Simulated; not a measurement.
**Cr, simple cubic: geometry optimisation**

Level of theory: DFT, PBEsol, plane waves (420 eV) with PAW, scalar-relativistic. (PAW data from PBE, frozen cores regenerated.)

k-point mesh 12×12×12, Fermi-Dirac smearing 0.05 eV, starting moments 1.50, -1.50 μB. Cell and atoms relax.

Starting structure:

```
Cr
1.0
     0.00000    2.34843    2.34843
     2.34843    0.00000    2.34843
     2.34843    2.34843    0.00000
Cr
2
Direct
  0.00000 0.00000 0.00000
  0.50000 0.50000 0.50000
```

**Question.** The pressure at the start is -9.7 GPa. By how much does the volume change?

**Answer.** From 12.95 to 12.30 Å³ per atom, -5.0 %. The final cell has a = 2.308 Å.

**Question.** How much energy does the relaxation gain?

**Answer.** 20.8 meV per atom.

Path of the relaxation (the plane waves are chosen anew near the end, which can shift the energy a little):

```csv
step,E − E(final) (meV/atom),V (Å³/atom),P (GPa),max force (eV/Å)
0,20.80,12.952,-9.69,0.000
1,1.95,12.499,-3.28,0.000
2,-0.21,12.280,0.31,0.000
3,-0.22,12.298,-0.01,0.000
4,0.00,12.298,-0.02,0.000
```

**Question.** Which magnetic state does it end in?

**Answer.** non-magnetic.

Timing: the PBEsol relaxation behind this (2 atoms in its input) took 8.9 s of wall time on 2 threads of Arm Neoverse V2. Command: `dft run input.yaml --threads 2 --pin off --max-ram 5120MiB --backend cpu --events-out ev --progress --plain --runs-dir out`. The host was shared with other jobs. The program was a development build.
